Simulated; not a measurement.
**WO₃ under strain — coordination and 17O quadrupole coupling**

Cell: an entry of the Crystallography Open Database (COD), relaxed with PBE at fixed cell and then changed (z compressed by 3 %, ions relaxed).

```yaml
crystal:
  lattice:
    - [5.28850, 0.00000, 0.00000]
    - [0.00000, 5.28850, 0.00000]
    - [0.00000, 0.00000, 7.62672]
  atoms:
    - { symbol: W, position: [0.50000, 0.00000, 0.27459] }
    - { symbol: W, position: [0.00000, 0.50000, 0.22541] }
    - { symbol: W, position: [0.00000, 0.50000, 0.72541] }
    - { symbol: W, position: [0.50000, 0.00000, 0.77459] }
    - { symbol: O, position: [0.20504, 0.79496, 0.25000] }
    - { symbol: O, position: [0.70504, 0.70504, 0.25000] }
    - { symbol: O, position: [0.79496, 0.20504, 0.25000] }
    - { symbol: O, position: [0.29496, 0.29496, 0.25000] }
    - { symbol: O, position: [0.29496, 0.70504, 0.75000] }
    - { symbol: O, position: [0.79496, 0.79496, 0.75000] }
    - { symbol: O, position: [0.70504, 0.29496, 0.75000] }
    - { symbol: O, position: [0.20504, 0.20504, 0.75000] }
    - { symbol: O, position: [0.50000, 0.00000, 0.00714] }
    - { symbol: O, position: [0.00000, 0.50000, 0.49286] }
    - { symbol: O, position: [0.00000, 0.50000, 0.99286] }
    - { symbol: O, position: [0.50000, 0.00000, 0.50714] }
```

Atom numbers follow the list; atoms alike are taken as one site, whose name carries the number of the first.

The numbers come from a DFT calculation (PBE, plane waves and PAW, scalar-relativistic, 420 eV cutoff, Γ-centred 5×5×3 k-points, Fermi–Dirac smearing 0.02 eV).

Q(17O) = -25.58 mb.

**Question.** Order the O environments from the weakest to the strongest quadrupole coupling.
A. O13: 2 W at 1.77–2.04 Å, angle 180°
B. O5: 2 W at 1.91 Å, angle 160°

**Answer.** A (1.03 MHz, η = 0.00), B (2.52 MHz, η = 0.46).

An axis of threefold or higher order runs through O13, so V_zz lies along it and η is zero. At O5 V_zz points along the line of its two bonds (within 12°). Like point charges on the first shell alone (each adding as 1/d³) would put O13 above O5: the covalent part of each bond and the atoms beyond the first shell count as well.

Without spin–orbit coupling the gradients at and beside W can be off by some per cent, at some sites by more. At this changed cell the PBE pressure is 6 GPa.

Cost: the run behind this (16 atoms in its input) took 22 s on 4 threads of Intel Xeon Platinum 8259CL (Skylake/Cascade Lake), with a peak memory of 0.81 GiB. Command: `dft run input.yaml --threads 4 --pin off --max-ram 8192MiB --backend cpu --events-out ev --progress --plain --runs-dir out`. The host was shared, and the program was a development build.
